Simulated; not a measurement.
# Cell size: Ge started on a Si site in diamond Si, HSE06

Calculated with an electronic-structure code (density functional theory, PAW, plane waves); no spin–orbit coupling unless a column names it. The same defect in supercells of different size, relaxed with PBEsol, HSE06 on those atoms. Formation energies against the elements, Fermi level at the valence top; assumed dielectric constant 11.7. The cell of about 128 atoms has the shape of the primitive cell, so its k point is another point of the crystal's zone.

| charge | atoms | k point | without corrections (eV) | monopole (eV) | alignment (eV) | corrected (eV) | moment (μB) | wall time, shared host |
| --- | --- | --- | --- | --- | --- | --- | --- | --- |
| 0 | 64 | (¼, ¼, ¼) | 0.04 | 0.00 | 0.00 | 0.04 | 0 (no spin) | 37 s on NVIDIA H100 |
| 0 | 128 | (¼, ¼, ¼) | 0.05 | 0.00 | 0.00 | 0.05 | 0 (no spin) | 58 s on NVIDIA GB200 |
| 0 | 216 | (¼, ¼, ¼) | 0.04 | 0.00 | 0.00 | 0.04 | 0 (no spin) | 3.9 min on NVIDIA GB200 |

Question: How far do the cells differ, before and after the corrections?

Answer: q = 0: 0.01 eV.

Replacing Si by neutral Ge costs only 0.04 to 0.05 eV relative to the elements, and the result barely depends on cell size. Ge belongs to the same group as Si and brings the same number of valence electrons, so it can complete the tetrahedral sp³ bonds without leaving a dangling bond or a bound carrier. What remains is mainly the misfit of a slightly larger atom, which the surrounding lattice takes up by small displacements, together with a slight difference in bond energies. The small positive value fits the weakly endothermic mixing of Si and Ge, whose continuous solid solution is favoured by configurational entropy.

The spread of 0.01 eV shows no steady change with size, so it gives no measurable elastic interaction between periodic images and no basis for extrapolation. For this neutral substitution, the smallest cell is already adequate at the printed precision. That insensitivity does not carry over to charged defects, where long-range electrostatics enters, or to defects with extended relaxation or shallow states.
